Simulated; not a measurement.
Crystal: WC.

```
W C
1.0
     1.64035   -2.11804    0.00000
     1.64035    2.11804    0.00000
     0.00000    0.00000    4.30942
W C
1 1
Direct
  0.50000 0.50000 0.50000
  0.00000 0.00000 0.00000
```

The cell was built by a generator and needn't be a form met in nature.

* Program: an electronic-structure code
* Task: relaxation of cell and atoms
* Functional: PBE
* Dispersion: D4
* Potentials or basis: built-in PAW
* Cutoff: 420 eV (not typed: the program's choice for these potentials)
* k mesh: 10 × 10 × 6
* Occupations: fermi-dirac, width 0.05 eV
* Spin: no spin polarisation

At the start: volume 14.97 Å³/atom.

Question: Where does the relaxation end?

Answer: It ends after 17 steps and the volume is 11.40 Å³/atom (-23.8 %); space group Cmmm (No. 65, to 0.05 Å).

The path:
| step | energy change (eV) | largest force (eV/Å) | volume (Å³) |
| --- | --- | --- | --- |
| 1 | 0.0000 | 0.0000 | 29.94 |
| 2 | -0.7923 | 0.0000 | 27.52 |
| 3 | -1.5476 | 0.0000 | 25.62 |
| 4 | -2.3134 | 0.0000 | 24.32 |
| 5 | -3.0127 | 0.0000 | 22.98 |
| 6 | -3.5572 | 0.0000 | 21.88 |
| 7 | -3.9252 | 0.0000 | 21.28 |
| 8 | -3.9853 | 0.0000 | 22.13 |
| 9 | -4.0567 | 0.0000 | 22.33 |
| 10 | -4.0664 | 0.0000 | 22.68 |
| 11 | -4.0678 | 0.0000 | 22.64 |
| 12 | -4.0678 | 0.0000 | 22.64 |
| 13 | -4.0812 | 0.0000 | 22.64 |
| 14 | -4.0825 | 0.0000 | 22.78 |
| 15 | -4.0825 | 0.0000 | 22.80 |
| 16 | -4.0825 | 0.0000 | 22.81 |
| 17 | -4.0828 | 0.0000 | 22.81 |

Final structure:
```
W C
1.0
     1.47228   -2.57645    0.00000
     1.47228    2.57645    0.00000
     0.00000    0.00000    3.00662
W C
1 1
Direct
  0.50000 0.50000 0.50000
  0.00000 0.00000 0.00000
```

Caveat: the volume moved by over 15 %; the plane-wave basis is chosen anew once the cell has moved, so the energies of steps on either side of that aren't comparable; pairwise dispersion overbinds metals, which lowers pressure and volume.

Time and hardware: the PBE+D4 cell relaxation behind this (2 atoms in its input) took 23 s of wall time on 2 threads of Arm Neoverse V2, with a peak memory of 0.34 GiB. Launch command: `dft run input.yaml --threads 2 --pin off --max-ram 5632MiB --backend cpu --events-out ev --progress --plain --runs-dir out`. The host was shared, so the time is rough. The program was a development build.
